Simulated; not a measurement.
**PPd2: convergence with k mesh**

PPd2:

```xyz
3
Lattice="3.7888 0.0000 0.0000 -1.8944 3.2812 0.0000 0.0000 0.0000 3.8983" Properties=species:S:1:pos:R:3 pbc="T T T"
P     0.0173    0.0016    0.0018
Pd   -0.0179    2.1346    0.0168
Pd    1.8720    1.0840    0.0259
```

The cell was built by a generator and needn't be a form met in nature.

The cell isn't the ideal one: atoms moved at random, drawn with an rms of 0.05 Å.

```yaml
Program: an electronic-structure code
Task: convergence study
Functional: PBE
Potentials_or_basis: built-in PAW
Cutoff: "420 eV (not typed: the program's choice for these potentials)"
k_mesh: 3 × 3 × 2
Occupations: cold, width 0.05 eV
Spin: no spin polarisation
Hubbard_terms: Pd d U = 6 eV
```

These are the settings of the first run; the series varies k mesh, with any setting tied to it.

Hardware: 2 threads of Arm Neoverse V2, with other jobs on the host.

```
      k mesh  energy less the tightest run, at zero smearing (meV/atom)  pressure (GPa)  largest force (eV/Å)  SCF cycles  CPU time (s)  peak memory (GiB)
   3 × 3 × 2                                                     168.37           99.01                 2.636          20           3.2               0.28
   3 × 3 × 3                                                     177.91           98.63                 2.516          20           4.2               0.29
   4 × 4 × 3                                                     -60.21           97.48                 2.930          14             5               0.32
   5 × 5 × 4                                                      14.64           98.73                 3.129          11           8.1               0.37
   6 × 6 × 5                                                       1.92           98.16                 2.841          10            12               0.43
   7 × 7 × 6                                                       1.15           98.76                 3.025          11            21               0.52
   9 × 9 × 8                                                       2.84           98.60                 2.953           9            41               0.79
 11 × 11 × 9                                                      -2.89           98.61                 3.031          10            71                1.1
13 × 13 × 11                                                       0.00           98.41                 2.989           9           120                1.7
```

Not settled before the last step: the energy (to 1 meV/atom), the pressure (to 0.1 GPa), the largest force (to 0.005 eV/Å). Meshes of other sizes hit other points, so gaps and Fermi surfaces needn't settle smoothly. The tightest run that finished is the yardstick and may itself not be fully converged.

Caveat, for the tightest run too: U without spin polarisation on a metal has little footing; the U is typed as a test and isn't derived for this compound.
